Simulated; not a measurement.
**AcCl3 (ReO3 type): other levels of theory at one geometry**

An exercise on one series of results from a longer session: the logs are not shown, and one member is left open.

Program: an electronic-structure code. Level of theory: DFT at several levels, plane waves, PAW. These are calculated values, not measurements.

3 further runs of the same task are left out: 3 that didn't finish.

## Starting point

The structure is cubic, space group Pm-3m (No. 221). The conventional cell has a = 5.776 Å, b = 5.776 Å, c = 5.776 Å, α = 90.00°, β = 90.00°, γ = 90.00°. Around Ac (site symmetry m-3m) lie 6 Cl at 2.89 Å. Cl (site symmetry 4/mmm) is surrounded by 2 Ac at 2.89 Å.

As a file:

```
CELL_PARAMETERS angstrom
5.77562 0.00000 0.00000
0.00000 5.77562 0.00000
0.00000 0.00000 5.77562
ATOMIC_POSITIONS crystal
Ac 0.00000 0.00000 0.00000
Cl 0.50000 0.00000 0.00000
Cl 0.00000 0.00000 0.50000
Cl 0.00000 0.50000 0.00000
```

This cell comes from an earlier session at PBE: 48.165 Å³/atom at 0.00 GPa, on a 4×4×4 mesh, mesh gap 5.06 eV.

Levels to run: PBE+SOC; r²SCAN; PBEsol; LDA. Hardware: 2 threads of Arm Neoverse V1, shared host.

The first run:

Input file input.yaml:

```yaml
crystal:
  lattice:
    - [5.7756160441, 0.0, 0.0]
    - [0.0, 5.7756160441, 0.0]
    - [0.0, 0.0, 5.7756160441]
  atoms:
    - { symbol: Ac, position: [0.0, 0.0, 0.0] }
    - { symbol: Cl, position: [0.5, 0.0, 0.0] }
    - { symbol: Cl, position: [0.0, 0.0, 0.5] }
    - { symbol: Cl, position: [0.0, 0.5, 0.0] }
basis:
  ecutwfc: 600
  ecutrho_ratio: 5
kpoints:
  mp_grid: { grid: [4, 4, 4] }
hamiltonian:
  xc: pbe
scf:
  occupations: { method: gaussian, width: 0.05 }
output:
  forces: true
  stress: true
  eigenvalues: true
  populations: true
  hubbard: { sites: [{ species: Ac, l: f }] }
  dos: { projected: true, de: 0.02 }
  write_density: true
  write_potential: true
  elf: true
  volumetric_format: npy
magnetization:
  noncollinear: true
  spin_orbit: true
```

Command:

```
$ dft run input.yaml --threads 2 --pin off --max-ram 3072MiB --backend cpu --events-out ev --progress --plain --runs-dir out
```

Among the steps run: PBE+SOC; r²SCAN; PBEsol; LDA.

One table of the session follows, with a row left open; its other results are not shown here.

```
  level  gap on the mesh (eV)  pressure (GPa)
    PBE                  5.06             0.0
    LDA                  4.80            -1.8
 PBEsol                  4.93            -1.0
PBE+SOC                  4.96             0.0
 r²SCAN                     ?               ?
```

**Question.** Estimate the row for r²SCAN.

The run gave: gap on the mesh (eV): 5.64; pressure (GPa): -0.1. In the column «gap on the mesh (eV)» it is the highest.

The pressure runs from -1.8 GPa (LDA) to 0.0 GPa (PBE); a negative pressure means that level wants a smaller cell, a positive one a larger cell. The gap is widest with r²SCAN (5.64 eV) and narrowest with LDA (4.80 eV). Total energies of different levels have different zeros and can't be compared.

Caveats from the session: Warnings in the runs' records: xc potential rough in thin density.
